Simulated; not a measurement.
This Ge7As structure is the end of a relaxation. The cell was found from a proposed guess, not taken from experiment.

Theory: DFT PBE, scalar-relativistic, plane waves, PAW. Cutoff 420 eV, Γ-centred mesh, Gaussian smearing, no spin polarisation.

```
Ge As
1.0
     4.03703    0.00000    0.00000
    -2.01851    3.49617    0.00000
     0.00000    0.00000   27.00384
Ge As
14 2
Direct
  0.00000 0.00000 0.67556
  0.00000 0.00000 0.58324
  0.33333 0.66667 0.79899
  0.33333 0.66667 0.70652
  0.66667 0.33333 0.92259
  0.66667 0.33333 0.83020
  0.00000 0.00000 0.32444
  0.00000 0.00000 0.41676
  0.00000 0.00000 0.04618
  0.00000 0.00000 0.95382
  0.33333 0.66667 0.07741
  0.33333 0.66667 0.16980
  0.66667 0.33333 0.20101
  0.66667 0.33333 0.29348
  0.33333 0.66667 0.45582
  0.66667 0.33333 0.54418
```

Energies over the elements count from the elements' standard structures at the same level, with no fitted energy shifts.

(1) What space group does it have?

(2) How far does it lie from the elements in energy?

(3) Is it a metal?

Results:

(1) P-3m1 (No. 164). Conventional cell: a = 4.037 Å, c = 27.004 Å. Ge on its first site is surrounded by 4 Ge at 2.48–2.49 Å; around Ge on its second site lie 1 Ge at 2.49 Å and 3 As at 2.56 Å; Ge on its third site is surrounded by 4 Ge at 2.48–2.50 Å; As is surrounded by 3 Ge at 2.56 Å; 4 more sites not described.

(2) 0.00 eV/atom. The formation energy is too near zero to say whether this cell lies below the elements.

(3) There is no gap on the 12×12×2 mesh, but valence and conduction bands overlap by only 0.14 eV, so at this level it is a semimetal.

The last run used a 12×12×2 mesh (in the run's order of axes) for its 16-atom cell and Gaussian smearing of 0.01 eV. Weakly bound directions are ill-defined at this level, which has no dispersion term. The zero gap may come from the functional, which often closes small gaps, or the cell may be a true semimetal. The reference form of As is held partly by dispersion forces, which this level lacks. Symmetry constrained the relaxation, so the result can be a saddle point.

Run times: of two of the runs behind this (PBE cell relaxation; inputs of 16 atoms), the shorter needed 2.4 min of wall time and the longer 22 min, on one thread of Intel Xeon at 2.5 GHz (Skylake/Cascade Lake). Launch command: `dft run input.yaml --threads 1 --pin off --max-ram 2560MiB --backend cpu --events-out ev --progress --plain --runs-dir out`. The hosts were shared with other jobs. The program was a development build.
